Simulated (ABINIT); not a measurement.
# CuF2 (P-3m1) in ABINIT: settings compared

The runs below take CuF2 through optical spectrum, positron lifetime, with LDA-Teter, LDA.

All numbers are computed with ABINIT 10.8.3 (patched build); they aren't measurements. Logs are shortened: lines on timing, memory, paths and dates and some standing lists are left out, and cuts for length are marked. The log counts tension as positive stress, the text compression.

**1. The crystal as given**

It takes space group P-3m1 (No. 164, trigonal). Conventional cell: a = 2.937 Å, b = 2.937 Å, c = 4.737 Å, α = 90.00°, β = 90.00°, γ = 120.00°. Cu (site symmetry -3m) has 6 F at 2.07 Å as nearest neighbours. Around F (site symmetry 3m) lie 3 Cu at 2.07 Å.

The cell comes from a database or a generator and needn't be the stable form of this composition.

**2. Optical spectrum, LDA-Teter**

Contents of run.abi:

```
# Datasets
ndtset 3

# Pseudopotentials
pp_dirpath "./"
pseudos "Cu.upf, F.upf"

# Structure
acell 5.549543838 5.5495438466 8.952566007
rprim
     1.0000000000     0.0000000000     0.0000000000
    -0.5000000009     0.8660254032     0.0000000000
     0.0000000000     0.0000000000     1.0000000000
ntypat 2
znucl 29 9
natom 3
typat 1 2 2
xred
            0.0            0.0            0.0
            1/3            2/3   0.2520000000
            2/3            1/3   0.7480000000

# Plane-wave basis
ecut 46.0

# k points
ngkpt 12 12 8
nshiftk 1
shiftk 0.0 0.0 0.5
istwfk *1

# Exchange and correlation
ixc 1

# Bands and occupations
occopt 3
tsmear 0.05 eV

# SCF cycle
nstep 80

# Output
iomode 3
prteig 0
prtebands 0

# Dataset 1: ground state
nband1 21
tolvrs1 1.0e-12
prtden1 1
prtwf1 0
kptopt1 1

# Dataset 2: empty bands at fixed density
iscf2 -3
getden2 1
nband2 28
nbdbuf2 4
tolwfr2 1.0e-12
nstep2 120
prtden2 0
kptopt2 1

# Dataset 3: wave functions and velocity matrix elements in the full zone
optdriver3 8
wfk_task3 "wfk_optics_fullbz"
getwfk3 2
nband3 24
kptopt3 1
prtevk3 1
inclvkb3 2
```

Contents of optic.abi:

```
&FILES
 ddkfile_1 = 'runo_DS3_1_EVK.nc',
 ddkfile_2 = 'runo_DS3_2_EVK.nc',
 ddkfile_3 = 'runo_DS3_3_EVK.nc',
 wfkfile = 'runo_DS3_WFK.nc'
/
&PARAMETERS
 broadening = 0.007350,
 domega = 0.002,
 maxomega = 0.8,
 scissor = 0.000000,
 tolerance = 0.002
/
&COMPUTATIONS
 num_lin_comp = 2,
 lin_comp = 11,33,
 num_nonlin_comp = 0
/
```

Potentials or basis: PseudoDojo NC SR LDA v0.4.1 standard.

On the command line:

```
$ abinit run.abi > log 2>&1
$ optic optic.abi > optic.log 2>&1
```

run.abo:

```text
.Version 10.8.3 of ABINIT
 DATASET    1 : space group P-3 m 1 (#164); Bravais hP (primitive hexag.)
================================================================================
 Values of the parameters that define the memory need for DATASET  1.
     intxc =       0    ionmov =       0      iscf =       7    lmnmax =       6
     lnmax =       6     mgfft =      60  mpssoang =       3    mqgrid =    3001
     natom =       3  nloc_mem =       1    nspden =       1   nspinor =       1
    nsppol =       1      nsym =      12    n1xccc =    2501    ntypat =       2
    occopt =       3   xclevel =       1
       mpw =        3604          nfft =       77760          nkpt =         124
================================================================================
================================================================================
[... 13 lines left out ...]
 DATASET    3 : space group P-3 m 1 (#164); Bravais hP (primitive hexag.)
================================================================================
 Values of the parameters that define the memory need for DATASET  3.
     intxc =       0    ionmov =       0      iscf =       7    lmnmax =       6
     lnmax =       6     mgfft =      60  mpssoang =       3    mqgrid =    3001
     natom =       3  nloc_mem =       1    nspden =       1   nspinor =       1
    nsppol =       1      nsym =      12    n1xccc =    2501    ntypat =       2
    occopt =       3   xclevel =       1
       mpw =        3604          nfft =       77760          nkpt =         124
================================================================================
================================================================================

--------------------------------------------------------------------------------
------------- Echo of variables that govern the present computation ------------
--------------------------------------------------------------------------------
 -outvars: echo values of preprocessed input variables --------
            acell      5.5495438380E+00  5.5495438466E+00  8.9525660070E+00 Bohr
              amu      6.35460000E+01  1.89984032E+01
             ecut      4.60000000E+01 Hartree
           getden1          0
           getden2          1
           getden3          0
           getwfk1          0
           getwfk2          0
           getwfk3          2
             iscf1          7
             iscf2         -3
             iscf3          7
           jdtset        1    2    3
                       outvar_i_n : Printing only first  50 k-points.
         kptrlatt       12    0    0      0   12    0      0    0    8
          kptrlen      6.65945261E+01
            natom           3
            nband1         21
            nband2         28
            nband3         24
           nbdbuf1          0
           nbdbuf2          4
           nbdbuf3          0
           ndtset           3
            ngfft          36      36      60
             nkpt         124
            nstep1         80
            nstep2        120
            nstep3         80
             nsym          12
           ntypat           2
                       prtocc : prtvol=0, do not print more k-points.
                       prtocc : prtvol=0, do not print more k-points.
                       prtocc : prtvol=0, do not print more k-points.
           occopt           3
        optdriver1          0
        optdriver2          0
        optdriver3          8
           prtden1          1
           prtden2          0
           prtden3          1
        prtebands           0
           prteig           0
           prtevk1          0
           prtevk2          0
           prtevk3          1
            prtwf1          0
            prtwf2          1
            prtwf3          1
            rprim      1.0000000000E+00  0.0000000000E+00  0.0000000000E+00
                      -5.0000000090E-01  8.6602540320E-01  0.0000000000E+00
                       0.0000000000E+00  0.0000000000E+00  1.0000000000E+00
           shiftk      0.00000000E+00  0.00000000E+00  5.00000000E-01
          spgroup         164
           tolvrs1     1.00000000E-12
           tolvrs2     0.00000000E+00
           tolvrs3     0.00000000E+00
           tolwfr1     0.00000000E+00
           tolwfr2     1.00000000E-12
           tolwfr3     0.00000000E+00
           tsmear      1.83746611E-03 Hartree
            typat      1  2  2
         wfk_task1          0
         wfk_task2          0
         wfk_task3          7
                       outvars : Printing only first  50 k-points.
           xangst      0.0000000000E+00  0.0000000000E+00  0.0000000000E+00
                      -3.2789897911E-09  1.6954999921E+00  1.1938484645E+00
                       1.4683460624E+00  8.4774999605E-01  3.5436454423E+00
            xcart      0.0000000000E+00  0.0000000000E+00  0.0000000000E+00
                      -6.1963926749E-09  3.2040306316E+00  2.2560466338E+00
                       2.7747719159E+00  1.6020153158E+00  6.6965193732E+00
             xred      0.0000000000E+00  0.0000000000E+00  0.0000000000E+00
                       3.3333333333E-01  6.6666666667E-01  2.5200000000E-01
                       6.6666666667E-01  3.3333333333E-01  7.4800000000E-01
            znucl       29.00000    9.00000

[... 219 lines left out ...]
tolerances: {tolwfr: 1.00E-12, }
...

     iter   Etot(hartree)      deltaE(h)  residm     vres2
 Non-SCF case, kpt    1 (  0.00000  0.00000  0.06250), residuals and eigenvalues=
  5.01E-13  3.37E-13  9.90E-14  8.20E-13  3.31E-13  3.08E-13  2.54E-13  4.00E-13
  5.44E-13  7.91E-13  6.87E-13  3.30E-13  2.83E-13  8.94E-13  7.18E-13  5.56E-13
  5.65E-13  9.05E-14  8.03E-13  2.76E-13  6.57E-13  3.02E-13  7.36E-13  5.14E-13
  8.89E-13  4.94E-13  3.01E-09  1.96E-06
 -4.0175E+00 -2.4686E+00 -2.4681E+00 -2.4681E+00 -7.6272E-01 -7.3853E-01
 -1.6179E-01 -9.9605E-02 -9.9605E-02 -4.3010E-02 -4.3010E-02 -3.8116E-02
 -7.6621E-04 -7.6621E-04  1.1496E-02  5.2336E-02  5.2336E-02  1.6678E-01
  3.8071E-01  5.1266E-01  7.1682E-01  7.1682E-01  8.5672E-01  8.8873E-01
  8.8873E-01  9.0668E-01  9.8903E-01  1.0283E+00
 prteigrs : prtvol=0 or 1, do not print more k-points.

--- !ResultsGS
iteration_state: {dtset: 2, }
comment   : Summary of ground state results
lattice_vectors:
- [  5.5495438,   0.0000000,   0.0000000, ]
- [ -2.7747719,   4.8060459,   0.0000000, ]
- [  0.0000000,   0.0000000,   8.9525660, ]
lattice_lengths: [   5.54954,    5.54954,    8.95257, ]
lattice_angles: [ 90.000,  90.000, 120.000, ] # degrees, (23, 13, 12)
lattice_volume:   2.3877713E+02
convergence: {deltae:  0.000E+00, res2:  0.000E+00, residm:  9.993E-13, diffor:  0.000E+00, }
etotal    :  -2.38578214E+02
entropy   :   0.00000000E+00
fermie    :   5.29604125E-02
cartesian_stress_tensor: null
pressure_GPa: null
xred      :
- [  0.0000E+00,   0.0000E+00,   0.0000E+00, Cu]
- [  3.3333E-01,   6.6667E-01,   2.5200E-01,  F]
- [  6.6667E-01,   3.3333E-01,   7.4800E-01,  F]
cartesian_forces: null
force_length_stats: {min: null, max: null, mean: null, }
...

 Integrated electronic density in atomic spheres:
 ------------------------------------------------
 Atom  Sphere_radius  Integrated_density
    1        2.00000         17.14604702
    2        2.00000          6.95213894
    3        2.00000          6.95213894
================================================================================

 ----iterations are completed or convergence reached----

 Mean square residual over all n,k,spin=   43.860E-14; max=  99.932E-14
 reduced coordinates (array xred) for    3 atoms
       0.000000000000      0.000000000000      0.000000000000
       0.333333333333      0.666666666667      0.252000000000
       0.666666666667      0.333333333333      0.748000000000

 cartesian coordinates (angstrom) at end:
    1      0.00000000000000     0.00000000000000     0.00000000000000
    2     -0.00000000327899     1.69549999210216     1.19384846451241
    3      1.46834606235275     0.84774999605108     3.54364544228288
 length scales=  5.549543838000  5.549543846600  8.952566007000 bohr
              =  2.936692127984  2.936692132535  4.737493906795 angstroms
 Eigenvalues (hartree) for nkpt= 124  k points:
 kpt#   1, nband= 28, wtk=  0.00174, kpt=  0.0000  0.0000  0.0625 (reduced coord)
  -4.01748   -2.46861   -2.46811   -2.46811   -0.76272   -0.73853   -0.16179   -0.09961
  -0.09961   -0.04301   -0.04301   -0.03812   -0.00077   -0.00077    0.01150    0.05234
   0.05234    0.16678    0.38071    0.51266    0.71682    0.71682    0.85672    0.88873
   0.88873    0.90668    0.98903    1.02830
      occupation numbers for kpt#   1
   2.00000    2.00000    2.00000    2.00000    2.00000    2.00000    2.00000    2.00000
   2.00000    2.00000    2.00000    2.00000    2.00000    2.00000    2.00000    1.16832
   1.16832    0.00000    0.00000    0.00000    0.00000    0.00000    0.00000    0.00000
   0.00000    0.00000    0.00000    0.00000
 prteigrs : prtvol=0 or 1, do not print more k-points.

--- !EnergyTerms
iteration_state     : {dtset: 2, }
comment             : Components of total free energy in Hartree
kinetic             :  1.19147715248755E+02
hartree             :  9.71514983731729E+01
xc                  : -3.37034170995130E+01
Ewald energy        : -1.21353778978841E+02
psp_core            :  4.37412433325038E+00
local_psp           : -2.65085131453554E+02
non_local_psp       : -3.91060015070447E+01
internal            : -2.38574991083775E+02
'-kT*entropy'       : -3.22318402091122E-03
total_energy        : -2.38578214267796E+02
...

--- !EnergyTermsDC
iteration_state     : {dtset: 2, }
comment             : '"Double-counting" decomposition of free energy'
band_energy         : -2.67955738060991E+01
Ewald energy        : -1.21353778978841E+02
psp_core            :  4.37412433325038E+00
xc_dc               : -9.47997626525867E+01
internal            : -2.38574991104276E+02
'-kT*entropy'       : -3.22318402091122E-03
total_energy_dc     : -2.38578214288297E+02
...

================================================================================
== DATASET  3 ==================================================================

--- !DatasetInfo
iteration_state: {dtset: 3, }
dimensions: {natom: 3, nkpt: 124, mband: 24, nsppol: 1, nspinor: 1, nspden: 1, mpw: 3604, }
cutoff_energies: {ecut:  46.0, pawecutdg:  -1.0, }
electrons: {nelect:   3.30000000E+01, charge:   0.00000000E+00, occopt:   3.00000000E+00, tsmear:   1.83746611E-03, }
meta: {optdriver: 8, wfk_task: 7, }
...

 mkfilename : getwfk/=0, take file _WFK from output of DATASET   2.

 Exchange-correlation functional for the present dataset will be:
  LDA: new Teter (4/93) with spin-polarized option - ixc=1
  S. Goedecker, M. Teter, J. Huetter, PRB 54, 1703 (1996)

--------------------------------------------------------------------------------

 Computation of velocity matrix elements (DDK)

 Parameters extracted from the Abinit header:
    ecut:     46.0
    nkpt:    1152
    mband:   28
    nsppol:  1
    nspinor: 1
    useylm:  0
    inclvkb: 2
    bmin: 1, bmax: 28
    Computing diagonal and off-diagonal matrix elements
    Between band index bmin: 1, bmax: 28

== END DATASET(S) ==============================================================
================================================================================

 -outvars: echo values of variables after computation  --------
            acell      5.5495438380E+00  5.5495438466E+00  8.9525660070E+00 Bohr
           etotal1    -2.3857821429E+02
           etotal2    -2.3857821429E+02
           etotal3     0.0000000000E+00
            fcart1    -1.8631725343E-26  1.3147483071E-26 -0.0000000000E+00
                      -5.9000463586E-26  1.8525998809E-26 -2.8796888226E-02
                       7.7632188930E-26 -3.1673481880E-26  2.8796888226E-02
            fcart3     0.0000000000E+00  0.0000000000E+00  0.0000000000E+00
                       0.0000000000E+00  0.0000000000E+00  0.0000000000E+00
                       0.0000000000E+00  0.0000000000E+00  0.0000000000E+00
            rprim      1.0000000000E+00  0.0000000000E+00  0.0000000000E+00
                      -5.0000000090E-01  8.6602540320E-01  0.0000000000E+00
                       0.0000000000E+00  0.0000000000E+00  1.0000000000E+00
           strten1     1.9768075509E-04  1.9768072269E-04  5.9011403331E-04
                       0.0000000000E+00  0.0000000000E+00  3.5809814906E-11
           strten3     0.0000000000E+00  0.0000000000E+00  0.0000000000E+00
                       0.0000000000E+00  0.0000000000E+00  0.0000000000E+00
           xangst      0.0000000000E+00  0.0000000000E+00  0.0000000000E+00
                      -3.2789897911E-09  1.6954999921E+00  1.1938484645E+00
                       1.4683460624E+00  8.4774999605E-01  3.5436454423E+00
             xred      0.0000000000E+00  0.0000000000E+00  0.0000000000E+00
                       3.3333333333E-01  6.6666666667E-01  2.5200000000E-01
                       6.6666666667E-01  3.3333333333E-01  7.4800000000E-01
 Calculation completed.
```

It took 11 min on 1 thread of Arm Neoverse V2, shared host; peak memory 1.9 GiB.

Results:

```yaml
Free_energy: -6492.0439 eV
Pressure: -9.7 GPa
Largest_force: 1.481 eV/Å
```

Forces in eV/Å, atoms in the order of the input:
```
Cu   0.000  0.000  0.000
F    0.000  0.000 -1.481
F    0.000  0.000  1.481
```

Dielectric function (mean over the directions given):
```csv
energy (eV),real part,imaginary part
0.33,3.53,5.14
0.98,3.39,2.38
1.63,2.76,0.60
2.29,4.07,0.70
2.94,3.76,2.59
3.70,1.44,2.13
4.35,1.61,1.01
5.01,1.80,0.89
5.66,2.29,0.65
6.31,2.43,0.93
7.08,2.36,1.11
7.73,2.40,1.32
8.38,2.28,1.27
9.03,2.21,1.49
9.69,2.18,1.41
10.45,1.73,1.66
11.10,1.65,1.84
11.76,1.46,1.56
12.41,1.61,1.61
13.06,1.36,1.75
13.82,1.30,1.66
14.48,0.90,1.41
15.13,1.18,1.41
15.78,1.09,1.32
16.44,1.24,1.51
17.20,0.86,1.84
17.85,0.35,1.67
18.50,0.32,1.22
19.16,0.42,0.95
19.92,0.59,0.94
```

Caveat: the intraband (Drude) term is left out; spectra need much finer meshes, so this one isn't converged; independent-particle spectra lack excitons; the run has no spin polarisation; forces of over 1 eV/Å show positions far from the minimum, so gaps and moduli don't describe the material at rest.

[end of part 1 of 2]
